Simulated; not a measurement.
**Equation of state of molybdenum, bcc**

Level of theory: DFT, r2SCAN, plane waves (500 eV) with PAW, scalar-relativistic. The PAW files were generated under PBE, with cores re-solved for the functional.

The cell is scaled uniformly from the relaxed one, with fractional coordinates and shape fixed. Energies are extrapolated to zero smearing, pressures are those at the given smearing. Magnetic state: spin not included.

| V (Å³/atom) | E − E₀ (meV/atom) | P (GPa) |
| --- | --- | --- |
| 13.790 | 230.2 | 44.24 |
| 14.417 | 93.5 | 26.22 |
| 15.043 | 20.6 | 11.51 |
| 15.670 | -0.1 | -0.50 |
| 16.297 | 21.9 | -10.27 |
| 16.924 | 78.4 | -18.20 |
| 17.551 | 163.0 | -24.60 |

(1) Fit a third-order Birch-Murnaghan equation.

## Answers

(1) V₀ = 15.64 Å³/atom, B₀ = 272 GPa, B₀′ = 4.1.

Timing: 7 timed runs behind this (r2SCAN equation of state) took 9.4 to 15 s of wall time each (median 11 s), on one thread (processor not recorded). The program was a development build.
